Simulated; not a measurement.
MgCdSe2 as one 4-atom ordering (P3m1) on the wurtzite lattice at its r2SCAN geometry. The base run uses HSE06 on a modest mesh; each further run changes one setting, sensibly or not. Doubtful ones may also carry a cap on iterations. All numbers are computed, and spin polarisation is off unless an edit sets a moment.

Base input:
```yaml
crystal:
  lattice:
    - [4.2817642953, 0.0, 0.0]
    - [-2.1408821476, 3.7081166528, 0.0]
    - [0.0, 0.0, 6.9493927492]
  atoms:
    - { symbol: Mg, position: [0.3333333333, 0.6666666667, -0.0042343546] }
    - { symbol: Cd, position: [0.6666666667, 0.3333333333, 0.5022868763] }
    - { symbol: Se, position: [0.3333333333, 0.6666666667, 0.3673437048] }
    - { symbol: Se, position: [0.6666666667, 0.3333333333, 0.8846037735] }
kpoints:
  mp_grid: { grid: [6, 6, 2] }
hamiltonian:
  xc: hse06
scf:
  occupations: { method: fixed }
  n_extra_bands: 5
output:
  forces: true
  stress: true
  eigenvalues: true
```

Base results:
```
Basis set: ecut = 420 eV, 2165 PW (Γ)
Symmetry: 6 space group operations
Space group: P3m1 (ITA 156)
k-points: 14 of 72 (time reversal used)
Exchange kernel: α = 0.2500, screened, ω = 0.2079 Å⁻¹, Wigner–Seitz truncation, v(0) = 1036.2440 eV·Å³, q-mesh 6×6×2
hybrid SCF converged: 2 outer / 12 inner (+3 warm-up)
Free energy (F): -21127.518051 eV
Fermi energy:    5.269800 eV
--- Forces (eV/Å), atoms counted from 1 ---
  atom   1  Mg      0.00000      0.00000      0.00790
  atom   2  Cd      0.00000      0.00000    -0.00507
  atom   3  Se      0.00000      0.00000      0.01251
  atom   4  Se      0.00000      0.00000    -0.01548
--- Stress (GPa, compression-positive) ---
        0.183968       0.000000       0.000000
        0.000000       0.183968       0.000000
        0.000000       0.000000       0.155723
  P = ⅓ Tr σ = 0.1746 GPa (1.746 kbar)
```
The gap over this mesh is 2.323 eV.

Command: `dft run input.yaml --threads 4 --pin off --max-ram 3686MiB --backend cpu --events-out ev --progress --plain --runs-dir out`. It took 54 s on 4 threads of Arm Neoverse N1, on a shared host, load about 0.8 per core; peak host memory 2 GiB.

Question: These lines are set or replaced. What follows?
```yaml
kpoints:
  mp_grid: { grid: [6, 6, 2], shift: [0, 0, 0.5] }
```

Answer: The free energy moves by -1.3 meV an atom, the mean stress by 0.0 GPa and the gap on the mesh by +0.853 eV (to 3.176). The gap changes mostly because other points are sampled; a mesh that misses a band edge overestimates it.
Lines that differ from the base's log, and the results:
```
k-points: 10 of 72 (time reversal used)
hybrid SCF converged: 2 outer / 12 inner (+2 warm-up)
Free energy (F): -21127.523079 eV
Fermi energy:    5.207368 eV
--- Forces (eV/Å), atoms counted from 1 ---
  atom   1  Mg      0.00000      0.00000      0.01319
  atom   2  Cd      0.00000      0.00000    -0.01958
  atom   3  Se      0.00000      0.00000      0.01122
  atom   4  Se      0.00000      0.00000    -0.00497
--- Stress (GPa, compression-positive) ---
        0.202179       0.000000       0.000000
        0.000000       0.202179       0.000000
        0.000000       0.000000       0.131877
  P = ⅓ Tr σ = 0.1787 GPa (1.787 kbar)
--- Band table (eV; the first three rows and the last of 10) ---
  k-point 0: bands = […, 1.5041, 4.1940, 4.3114, 4.3114, 5.2074, 5.2074, 8.3835, 9.4620, 12.4256, 12.5296, …]
  k-point 1: bands = […, 1.6214, 3.4092, 3.7355, 4.1254, 4.7780, 4.9654, 9.1829, 10.2948, 11.8336, 12.2395, …]
  k-point 2: bands = […, 1.6083, 3.4217, 3.8007, 4.1124, 4.6940, 4.9828, 9.2062, 10.2844, 11.7656, 12.3562, …]
  k-point 9: bands = […, 1.3282, 1.9743, 2.3940, 3.3379, 3.8200, 3.8651, 10.7374, 10.7555, 11.4884, 12.7729, …]
```

Question: These lines are set or replaced. What follows?
```yaml
hamiltonian:
  xc: { exchange: pbe, correlation: pbe, exx: { coeff: 0.1, omega: 0.3 } }
```

Answer: That is 10 % exact exchange, screened with ω = 0.3 1/Å, against HSE06's 25 % screened at 0.208 1/Å. The mean stress moves by +0.7 GPa and the gap on the mesh by -0.648 eV (to 1.675). Totals of different functionals aren't comparable.
Lines that differ from the base's log, and the results:
```
Exchange kernel: α = 0.1000, screened, ω = 0.3000 Å⁻¹, Wigner–Seitz truncation, v(0) = 502.3944 eV·Å³, q-mesh 6×6×2
hybrid SCF converged: 2 outer / 11 inner (+3 warm-up)
Free energy (F): -21123.033643 eV
Fermi energy:    5.673937 eV
--- Forces (eV/Å), atoms counted from 1 ---
  atom   1  Mg      0.00000      0.00000    -0.00661
  atom   2  Cd      0.00000      0.00000      0.01024
  atom   3  Se      0.00000      0.00000    -0.01159
  atom   4  Se      0.00000      0.00000      0.00798
--- Stress (GPa, compression-positive) ---
        0.869805       0.000000       0.000000
        0.000000       0.869805       0.000000
        0.000000       0.000000       0.867663
  P = ⅓ Tr σ = 0.8691 GPa (8.691 kbar)
--- Band table (eV; the first three rows and the last of 14) ---
  k-point 0: bands = […, 1.6840, 4.7252, 4.7252, 5.4944, 5.6739, 5.6739, 7.3485, 9.0573, 12.2070, 12.2070, …]
  k-point 1: bands = […, 2.7768, 3.6313, 4.8318, 4.8318, 5.5462, 5.5462, 8.7314, 9.4530, 11.8322, 12.3359, …]
  k-point 2: bands = […, 1.8673, 3.9101, 4.4518, 4.5208, 5.3628, 5.4839, 8.4989, 9.8866, 11.6383, 12.3960, …]
  k-point 13: bands = […, 1.7105, 2.3971, 3.2373, 3.4754, 4.6055, 4.7972, 9.7560, 10.6036, 11.4169, 12.0342, …]
```

Question: The input is altered as follows. How does the run end?
```yaml
hamiltonian:
  xc: cam_b3lyp
```

Answer: The mean stress moves by 0.0 GPa and the gap on the mesh by +2.489 eV (to 4.812). It's another functional on the same cell, so totals aren't comparable.
```
Exchange kernel: α = 0.1900 at short range, 0.6500 at long range (ω = 0.6236 Å⁻¹), several ranges, Wigner–Seitz truncation, v(0) = 8592.3774 eV·Å³, q-mesh 6×6×2
hybrid SCF converged: 3 outer / 15 inner (+4 warm-up)
Free energy (F): -21169.633251 eV
Fermi energy:    4.034158 eV
--- Forces (eV/Å), atoms counted from 1 ---
  atom   1  Mg      0.00000      0.00000      0.02960
  atom   2  Cd      0.00000      0.00000    -0.00709
  atom   3  Se      0.00000      0.00000    -0.02503
  atom   4  Se      0.00000      0.00000      0.00254
--- Stress (GPa, compression-positive) ---
        0.106876       0.000000       0.000000
        0.000000       0.106876       0.000000
        0.000000       0.000000       0.196277
  P = ⅓ Tr σ = 0.1367 GPa (1.367 kbar)
```

The runs are scalar-relativistic, without spin-orbit coupling.

The stress of a hybrid is loosely converged in these runs.

The meshes of the hybrids are coarse, so their gaps aren't converged to the digits shown.
